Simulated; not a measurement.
The calculation used an electronic-structure code, DFT PBE, scalar-relativistic, plane waves, PAW. All cells share a 420 eV cutoff and Γ-centred k meshes spaced at most about 0.3 Å⁻¹ (about 0.25 or finer for metals, 2π included). No spin polarisation.

Temperature and zero-point effects are left out.

Question: Order these relaxed structures of ZnSe4 by energy, lowest first, with the energy over the lowest of them.
A.

```
CELL_PARAMETERS angstrom
4.04692 0.00000 0.00000
0.00000 3.94410 0.00000
-1.50435 0.00000 18.26824
ATOMIC_POSITIONS crystal
Zn 0.75047 0.25000 0.00112
Zn 0.24953 0.75000 0.99888
Se 0.35671 0.25000 0.52016
Se 0.64329 0.75000 0.47984
Se 0.24943 0.75000 0.67652
Se 0.95743 0.25000 0.71440
Se 0.75057 0.25000 0.32348
Se 0.04257 0.75000 0.28560
Se 0.71874 0.75000 0.91593
Se 0.28126 0.25000 0.08407
```

B.

```
CELL_PARAMETERS angstrom
3.41903 -3.86736 0.00000
3.41903 3.86736 0.00000
0.00000 0.00000 5.29863
ATOMIC_POSITIONS crystal
Zn 0.50000 0.50000 0.50000
Se 0.76304 0.23696 0.21633
Se 0.23696 0.76304 0.21633
Se 0.23696 0.76304 0.78367
Se 0.76304 0.23696 0.78367
```

C.

```
CELL_PARAMETERS angstrom
9.33012 0.00000 0.00000
-4.66506 8.08012 0.00000
0.00000 0.00000 4.92991
ATOMIC_POSITIONS crystal
Zn 0.33333 0.66667 0.75000
Zn 0.66667 0.33333 0.25000
Se 0.48259 0.51741 0.75000
Se 0.48259 0.96517 0.75000
Se 0.03483 0.51741 0.75000
Se 0.51741 0.48259 0.25000
Se 0.51741 0.03483 0.25000
Se 0.96517 0.48259 0.25000
Se 0.00000 0.00000 0.75000
Se 0.00000 0.00000 0.25000
```

D.

```
CELL_PARAMETERS angstrom
1.94424 1.12251 8.16895
-1.94424 1.12251 8.16895
0.00000 -2.24502 8.16895
ATOMIC_POSITIONS crystal
Zn 0.00000 0.00000 0.00000
Se 0.60820 0.60820 0.60820
Se 0.19718 0.19718 0.19718
Se 0.80282 0.80282 0.80282
Se 0.39180 0.39180 0.39180
```

E.

```
CELL_PARAMETERS angstrom
3.38187 -2.42424 0.00000
3.38187 2.42424 0.00000
-2.43458 0.00000 7.93388
ATOMIC_POSITIONS crystal
Zn 0.98679 0.01321 0.00000
Se 0.64923 0.67428 0.59661
Se 0.32572 0.35077 0.40339
Se 0.59478 0.94453 0.16788
Se 0.05547 0.40522 0.83212
```

Answer: E (0 meV/atom), A (15 meV/atom), D (81 meV/atom), B (172 meV/atom), C (259 meV/atom). Forms: E C2; A P2_1/m; D R-3m; B Cmmm; C P6_3/mmc. Counting Se atoms around Zn (those within 1.25 times the shortest such distance or 1.15 times the sum of covalent radii): E has Zn 4; A has Zn 4; D has Zn 6; B has Zn 4; C has Zn 3. E holds Se–Se units of three or more atoms (shortest 2.30 Å); A holds Se–Se chains (shortest 2.43 Å); B holds Se–Se pairs (shortest 2.29 Å); C holds Se–Se chains (shortest 2.46 Å) (bonds between like non-metal atoms; other contacts aren't counted). All come from invented guesses.

For metals, differences of a few meV/atom aren't resolved. Weakly bound directions are ill-defined at this level, which has no dispersion term (P2_1/m, Cmmm), and this can change margins and order among such cells. Cells relaxed within their symmetry can be saddle points. Some types were kept out of the candidates beforehand, so the set may lack a known form.
